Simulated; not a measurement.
Computed with DFT PBE, scalar-relativistic, plane waves, PAW. Cutoff 420 eV, Γ-centred 8×2×4 mesh (12-atom cell), Gaussian smearing of 0.02 eV, no spin polarisation.

The zero of energy is the elements' standard structures at the same level; no fitted shifts are applied. The references include grey tin and crystalline Br.

Question: Give a relaxed trial structure of a monoclinic semiconductor made of Br and Sn, with a gap near 2.2 eV, a formation energy near −0.79 eV/atom and about 41 Å³ per atom, in a cell of 12 atoms.

Answer: SnBr2, space group P2_1/c (No. 14). Sn is surrounded by 6 Br at 2.85–3.29 Å; around Br on its first site lie 1 Sn at 2.85 Å and 2 Sn at 3.04–3.18 Å; Br on its second site has 2 Sn at 2.89–3.00 Å and 1 Sn at 3.29 Å.

```yaml
crystal:
  lattice:
    - [4.38157, 0.00000, 0.00000]
    - [0.00000, 13.57733, 0.00000]
    - [-3.48356, 0.00000, 8.19641]
  atoms:
    - { symbol: Sn, position: [0.67998, 0.36467, 0.43010] }
    - { symbol: Sn, position: [0.32002, 0.63533, 0.56990] }
    - { symbol: Sn, position: [0.67998, 0.13533, 0.93010] }
    - { symbol: Sn, position: [0.32002, 0.86467, 0.06990] }
    - { symbol: Br, position: [0.90373, 0.49410, 0.70369] }
    - { symbol: Br, position: [0.09627, 0.50590, 0.29631] }
    - { symbol: Br, position: [0.90373, 0.00590, 0.20369] }
    - { symbol: Br, position: [0.09627, 0.99410, 0.79631] }
    - { symbol: Br, position: [0.68229, 0.75202, 0.91810] }
    - { symbol: Br, position: [0.31771, 0.24798, 0.08190] }
    - { symbol: Br, position: [0.68229, 0.74798, 0.41810] }
    - { symbol: Br, position: [0.31771, 0.25202, 0.58190] }
```

| Property | Result |
| --- | --- |
| Volume per atom | 40.63 Å³ |
| Density | 3.79 g/cm³ |
| Energy over the elements | −0.788 eV/atom |
| Gap on the 8×2×4 mesh of the 12-atom cell | 2.20 eV |

It was reached by relaxing an invented guess, and it needn't be the stable form of this composition. The answer needn't be unique; the calculation gave this one.

Kohn–Sham gaps at this level usually fall short of measured ones. The reference form of Br is held partly by dispersion forces, which this level lacks. Symmetry constrained the relaxation, so the result can be a saddle point.

Wall time of the runs with 12 atoms in the input, where recorded: PBE single point, 5.7 s; PBE cell relaxation, 37 s. They ran on 4 threads of Intel Xeon Platinum 8375C (Ice Lake). Launch command: `dft run input.yaml --threads 4 --pin off --max-ram 8192MiB --backend cpu --events-out ev --progress --plain --runs-dir out`. Each time covers all that its run computed. The hosts were shared, so the times are rough. The program was a development build.
